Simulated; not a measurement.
## What a trial cell of Ti₂Sb relaxes into

All numbers below come from DFT PBE, scalar-relativistic, plane waves, PAW. Cutoff 420 eV, Γ-centred k mesh, Gaussian smearing, no spin polarisation in the final step.

The start is a random cell of Ti₂Sb with space group Aem2 (No. 39), drawn with lower limits on the distances.

```
Ti Sb
1.0
     5.98536    0.00000    0.00000
     0.00000    3.89677    2.93826
     0.00000   -3.89677    2.93826
Ti Sb
4 2
Direct
  0.00000 0.25000 0.25000
  0.00000 0.75000 0.75000
  0.08008 0.58333 0.08333
  0.91992 0.08333 0.58333
  0.75000 0.50000 0.00000
  0.25000 0.00000 0.50000
```

Cell and atoms relax at zero pressure; the relaxation can't lower the symmetry of the start. After a coarse first stage the cell is made exact in the group found at 0.06 Å.

The zero of energy is the elements' standard structures at the same level; no fitted shifts are applied.

(1) Which crystal results?

(2) What are its volume, energy, density and gap?

## Answers

(1) It ends in P4/nmm (No. 129). Conventional cell: a = 3.867 Å, c = 7.597 Å. Ti on Wyckoff site a (2 atoms of the primitive cell) has 4 Ti at 2.73 Å and 4 Sb at 2.83 Å; Ti on Wyckoff site c (2 atoms of the primitive cell) is coordinated by 5 Sb at 2.78–2.82 Å; Sb has 9 Ti at 2.78–2.83 Å.

```xyz
6
Lattice="3.8673 0.0000 0.0000 0.0000 3.8673 0.0000 0.0000 0.0000 7.5975" Properties=species:S:1:pos:R:3 pbc="T T T"
Ti    0.0000    0.0000    0.0000
Ti    1.9337    1.9337    0.0000
Ti    1.9337    0.0000    2.7470
Ti    0.0000    1.9337    4.8505
Sb    1.9337    0.0000    5.5315
Sb    0.0000    1.9337    2.0660
```

(2) The volume per atom is 18.94 Å³ and the density is 6.36 g/cm³. The energy over the elements is -0.46 eV/atom and the gap on the 10×10×6 mesh is 0 eV (a metal).

The final run used a 10×10×6 mesh on its 6-atom cell and 0.10 eV smearing. The k mesh leaves about 4 meV/atom of noise in metals. Spin–orbit coupling is left out. A structure relaxed within its symmetry needn't be a true minimum. The steps took of the order of 8 core-minutes in all.